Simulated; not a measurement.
The elements of this relaxed trial crystal are hidden behind letters.

```
lattice vectors (Å)
   3.2177    0.0000    0.0000
   0.0000    3.2177    0.0000
   0.0000    0.0000    9.0928
fractional positions
X 0.0000 0.0000 0.5000
Z 0.0000 0.0000 0.0000
Z 0.5000 0.5000 0.2555
Z 0.5000 0.5000 0.7445
Q 0.5000 0.0000 0.3849
Q 0.0000 0.5000 0.6151
Q 0.5000 0.0000 0.8724
Q 0.0000 0.5000 0.1276
```

These are results of DFT PBE, scalar-relativistic, plane waves, PAW, not measurements. Settings of the last relaxation (8-atom cell): 420 eV, 8×8×4 k points, Gaussian smearing of 0.02 eV, no spin polarisation.

- Space group: P-4m2 (No. 115)
- Conventional cell: a = 3.218 Å, c = 9.093 Å
- Volume per atom: 11.77 Å³
- Density: 5.19 g/cm³
- Energy over the elements: +0.288 eV/atom
- Gap on the 8×8×4 mesh of the 8-atom cell: 1.57 eV

Energies are uncorrected and count from the elements' standard states at the same level.

Problem. X is a p-block element of period 3, Z is a p-block element of period 4 and Q is a p-block element of period 2. Which elements are they?

Solution. X = Si, Z = Ge, Q = C, so the formula is SiGe3C4. Density times volume gives a mean mass of 5.19 × 11.77/1.6605 = 36.8 u per atom, and this set has 36.8 u. Si is surrounded by 4 C at 1.92 Å; Ge on a site of symmetry -4m2 has 4 C at 1.98 Å; C on its first site is surrounded by 2 Si at 1.92 Å and 2 Ge at 1.99 Å; 2 more sites not described. Other sets within the hints have nearly the same mass, so mass alone doesn't settle it; this one was computed.

Kohn–Sham gaps at this level usually fall short of measured ones. Symmetry constrained the relaxation, so the result can be a saddle point.

Wall-clock times with 8 atoms in the input, where recorded: PBE single point, 5.7 s; PBE cell relaxation (2 runs), 38 to 43 s each. They ran on one thread of AMD EPYC 7R43 (Zen 3). Launch command: `dft run input.yaml --threads 1 --pin off --max-ram 2560MiB --backend cpu --events-out ev --progress --plain --runs-dir out`. The times give a sense of scale, and aren't a controlled comparison. The hosts were shared with other jobs. The program was a development build.
